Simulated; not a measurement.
**Calculated ⁷³Ge NMR of the central transition for Ge3N4 under strain**

Cell: a COD entry, relaxed with PBE at fixed cell and then changed (z stretched by 3 %, ions relaxed).

```
CELL_PARAMETERS angstrom
-3.43260 3.43260 3.53558
3.43260 -3.43260 3.53558
3.43260 3.43260 -3.53558
ATOMIC_POSITIONS crystal
Ge 0.25000 0.12705 0.87705
Ge 0.87295 0.25000 0.12295
Ge 0.75000 0.37295 0.62295
Ge 0.62705 0.75000 0.37705
Ge 0.12500 0.87500 0.25000
Ge 0.37500 0.62500 0.75000
N 0.55699 0.55810 0.55616
N 0.44190 0.49806 0.99888
N 0.50194 0.00083 0.94384
N 0.99917 0.44301 0.50112
N 0.94301 0.49917 0.00112
N 0.05810 0.05699 0.05616
N 0.99806 0.94190 0.49888
N 0.50083 0.00194 0.44384
```

Sites (sets of like atoms) are named by element and the number of their first atom in this list.

Level of theory: DFT, PBE, plane waves and PAW, scalar-relativistic, 420 eV cutoff, Γ-centred 6×6×6 k-points, Fermi–Dirac smearing 0.02 eV.

⁷³Ge has I = 9/2 and Q = -196.0 mb (Pyykkö 2018); at 18.8 T its Larmor frequency is ν₀ = 28.0 MHz. Only the quadrupole interaction is simulated: positions count from each site's isotropic chemical shift, and J coupling is left out, as are shift anisotropy and dipolar coupling, which fast spinning averages.

(1) Give C_Q, η, the quadrupolar product P_Q = |C_Q|(1 + η²/3)^½, the second-order isotropic shift and the breadth of the pattern (fast magic-angle spinning) for each Ge site.

Results:

(1) 

| site | first shell | C_Q (MHz) | η | P_Q (MHz) | δ_QIS (ppm) | breadth (kHz) |
| --- | --- | --- | --- | --- | --- | --- |
| Ge1 | 4 N at 1.88 Å | -2.04 | 0.67 | 2.19 | -8.47 | 0.546 |
| Ge5 | 4 N at 1.88 Å | 5.34 | 0.00 | 5.34 | -50.5 | 3.03 |

δ_QIS = −(ν_Q²/30ν₀²)[I(I+1) − 3/4](1 + η²/3) × 10⁶ ppm with ν_Q = 3|C_Q|/[2I(2I−1)]; it falls as 1/B₀² in ppm, and the breadth as 1/B₀ in kHz.

An axis of threefold or higher order runs through Ge5, so V_zz lies along it and η is zero.

Cost: the run behind this (14 atoms in its input) took 46 s on 4 threads of Arm Neoverse V1, with a peak memory of 0.87 GiB. Command: `dft run input.yaml --threads 4 --pin off --max-ram 8192MiB --backend cpu --events-out ev --progress --plain --runs-dir out`. The host was shared, and the program was a development build.
